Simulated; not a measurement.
Input

```yaml
crystal:
  lattice:
    - [-1.7396751996, 1.7396565127, 1.2014174354]
    - [1.7396565127, -1.7396751996, 1.2014174354]
    - [2.8594684801, 2.8594684801, -1.2014516605]
  atoms:
    - { symbol: Cr, position: [0.9999978512, 2.1488e-06, 1.0] }
    - { symbol: Cr, position: [0.7500021488, 0.2499978512, 0.5] }
hamiltonian:
  xc: revpbe
  pseudopotentials:
    kind: paw
    paw:
      Cr: "pseudopotentials/Cr.paw"
basis:
  ecutwfc: 420
  fft_grid_basis: typed
kpoints:
  mp_grid: { grid: [24, 24, 13], shift: [0, 0, 0] }
magnetization:
  spin_polarized: false
scf:
  occupations: { method: fermi_dirac, width: 0.1 }
```

Terminal output

```
Warning: 4 symmetry operations that the atoms keep within the bar at which the run's group was sought (crystal.symmetry.tolerance 1.0e-5, or twice it) were not taken beside the 4 unitary ones that the detection took (of a slab, those that keep its plane). If the more symmetric cell is meant, write the vectors of crystal.lattice to more decimals, or, with the positions in fractional coordinates, give it by lengths and angles (which lays the cell in the standard orientation, to which the deck's other Cartesian keys then refer), with the lengths that are meant to be equal typed equal, the angles likewise, and each angle that the symmetry fixes typed at its exact value (of a frozen-density pass: in the run whose state it reads). The detection then takes those 4 too, where the atoms keep them as a group. The lattice (crystal.lattice as typed, or as saved on a frozen-density pass laid at its state's geometry) misses each of them by more than the tolerance, the farthest off changing a squared length by the fraction 3.9e-5. The run does not impose them: its cell is that one, or, where this deck is also told that its lattice was moved onto its group, that cell laid onto the operations that were taken. If the cell is strained on purpose, what lies past the tolerance is rightly left out.
Engine: dft, x86_64-unknown-linux-gnu
Pseudopotentials: kind: paw
Pseudopotential: Cr, paw, valence charge 14, recommended cutoff 420 eV (normal) 
Functional definition: revPBE
  parameter kappa = 1.245
  parameter beta = 0.06672455060314922
  exchange = pbe_x(kappa = kappa, mu = beta*pi^2/3)
  correlation = pbe_c(beta = beta)
Crystal: 2 atoms, lattice volume = 23.906 Å³
Basis set: ecut = 420 eV, 457 PW (Γ)
Bands: 18, of which v1, the nominal top of the filled ones, is band 14 counted from 1 (13 counted from 0)
Symmetry: 4 space group operations
Space group: C2/c (ITA 15), of the structure as read, at distance tolerance 2.9e-5 Å
k-points: 1957 of 7488
Non-local potential: Cr, projectors of the file, l = 0: 3, l = 1: 2, l = 2: 3, l = 3: 1
PAW form: soft (Blöchl's): semilocal exchange-correlation on the pseudo side does not see the compensation charge
PAW frozen core: Cr, regenerated for the run's functional, and the local potential with it (the file was generated under x = pbe(κ = 0.804, μ = 0.2195149727645171), c = pbe(β = 0.06672455060314922))
PAW one-centre angular grid: Cr, 590 points (default); XC on 64 Gauss nodes
Initial density: superposition of atomic densities (neutral atoms: chi_scale 0, normalization atom), corrected by the library's trained network
Initial wavefunctions: pseudopotential atomic-orbital guess
Functional: x = revpbe(κ = 1.245, μ = 0.2195149727645171), c = pbe(β = 0.06672455060314922)
SCF iter   1: F=—  HF=-6761.521009 eV  |F-HF|=—  |Δ(HF+E_count)|=         —  Δρ=6.46e-3  dr2=3.38e-3  ethr=1.77e-3  ⟨swp⟩=4.2  Hψ=275528  notcnv=0
automatic band count: the SCF goes on with 22 bands, as 18 were too few: the levels above may hold too much charge
SCF iter   2: F=—  HF=-6761.521063 eV  |F-HF|=—  |Δ(HF+E_count)|=   5.44e-5  Δρ=3.32e-3  dr2=7.86e-4  ethr=1.21e-5  ⟨swp⟩=1.0  Hψ=58710  notcnv=0
SCF iter   3: F=—  HF=-6761.521289 eV  |F-HF|=—  |Δ(HF+E_count)|=   2.26e-4  Δρ=4.44e-4  dr2=1.45e-5  ethr=2.81e-6  ⟨swp⟩=2.0  Hψ=54295  notcnv=0
SCF iter   4: F=—  HF=-6761.521290 eV  |F-HF|=—  |Δ(HF+E_count)|=   7.34e-7  Δρ=3.83e-5  dr2=1.65e-7  ethr=5.18e-8  ⟨swp⟩=2.7  Hψ=67247  notcnv=0
iter 5 did not close the SCF: its close was put off for the readings that it lacked (scf_convergence_deferred on its scf_iter line)
SCF iter   5: F=-6761.521290 eV  HF=-6761.521290 eV  |F-HF|=2.31e-9  |Δ(HF+E_count)|=   1.08e-7  Δρ=9.15e-6  dr2=7.02e-9  ethr=5.90e-10  ⟨swp⟩=2.1  Hψ=56220  notcnv=0
SCF iter   6: F=-6761.521290 eV  HF=-6761.521290 eV  |F-HF|=5.48e-10  |Δ(HF+E_count)|=   4.20e-9  Δρ=2.31e-6  dr2=5.89e-10  ethr=2.51e-11  ⟨swp⟩=1.0  Hψ=126327  notcnv=0
SCF 1 converged in 6 iterations: F = -6761.521290 eV  dr2 = 5.89e-10
SCF converged after 6 iterations
Free energy (F): -6761.521290 eV
Harris-Foulkes:  -6761.521290 eV  (|F-HF|=5.48e-10)
Internal energy: -6761.462220 eV  (E = F + TS)
E sigma→0 (E₀):  -6761.491755 eV
Entropy (-TS):   -0.059070 eV (-29.535 meV/atom)
Fermi energy:    18.621179 eV
--- Per-component energies (eV) ---
  E_band       = -306.628364
  E_kinetic    = 686.173090
  E_local      = -2425.888324  (includes V_loc(G=0)·N_el)
  E_nonlocal   = 156.008741
  E_hartree    = 1056.178850
  E_xc         = -280.110208
  E_vxc        = -356.992600  (∫ρ·V_xc dr)
  E_paw        = -2396.244600  (= ΣΔE_a)
  E_vpaw       = -478.288361  (= ΣTr[D̂ρ^β])
  E_aug_tail   = 0.000802  (compensation charges beyond the density's cutoff)
  E_ewald      = -3557.507722
  E_core_change = -0.072849  (= ΣΔE_core)
  E_smearing   = -0.059070  (= −TS)
  E_closure    = 0.000000  (closes the sum)
  Σ components = -6761.521290   (vs F -6761.521290, Δ=0.00e0)
```

Run time: the run behind this (2 atoms in its input) took 26 s (wall time) on 2 threads of Intel Xeon Platinum 8259CL (Skylake/Cascade Lake). The host was shared with other jobs. The program was a development build.
